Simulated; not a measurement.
# YSb: a single-point run

The task is a single-point run on YSb. The structure is shown as the input types it. The cell is built on a prototype (zincblende) and needn't be the phase found in nature.

Computed with an electronic-structure code (density functional or hybrid calculation with the settings of its input, plane waves (as first typed), unless a step's input says otherwise).

5 further runs of the same task are left out: 5 that didn't finish.

### Step 1. The system as given

It takes space group F-43m (No. 216, cubic). Conventional cell: a = 6.937 Å, b = 6.937 Å, c = 6.937 Å, α = 90.00°, β = 90.00°, γ = 90.00°. Y (site symmetry -43m) has 4 Sb at 3.00 Å as nearest neighbours. Sb (site symmetry -43m) has 4 Y at 3.00 Å as nearest neighbours.

Structure file:

```xyz
2
Lattice="0.0000 3.4683 3.4683 3.4683 0.0000 3.4683 3.4683 3.4683 0.0000" Properties=species:S:1:pos:R:3 pbc="T T T"
Y     0.0000    0.0000    0.0000
Sb    1.7341    1.7341    1.7341
```

### Step 2. Running it

input.yaml reads:

```yaml
crystal:
  lattice:
    - [0.0, 3.4682596669, 3.4682596669]
    - [3.4682596669, 0.0, 3.4682596669]
    - [3.4682596669, 3.4682596669, 0.0]
  atoms:
    - { symbol: "Y", position: [0.0, 0.0, 0.0] }
    - { symbol: Sb, position: [0.25, 0.25, 0.25] }
kpoints:
  mp_grid: { grid: [4, 4, 4] }
hamiltonian:
  xc: pbesol
scf:
  occupations: { method: fixed }
  n_extra_bands: 4
  max_iter: 85
output:
  forces: true
  stress: true
  eigenvalues: true
basis:
  ecutwfc: 40
```

Command:

```console
dft run input.yaml --threads 4 --pin off --max-ram 3686MiB --backend cpu --events-out ev --progress --plain --runs-dir out
```

What happens when this is run?

This run ends as converged, with warnings (band overlap at count, cutoff below recommended, metallic iterate). It gives a pressure of -120 GPa, which is large.

The suspect setting: basis.ecutwfc is 40. The basis cutoff is far too low: the plane waves can't represent the orbitals near the cores. The potentials' recommended cutoff is 420 eV.

To check: delete basis.ecutwfc (the default then holds).

Of two timed runs behind this (inputs of 2 atoms), the shorter took 0.8 s of wall time and the longer 1.6 s, on 4 threads (processor not recorded). For example: PBEsol single point, 1.6 s. The program was a development build.
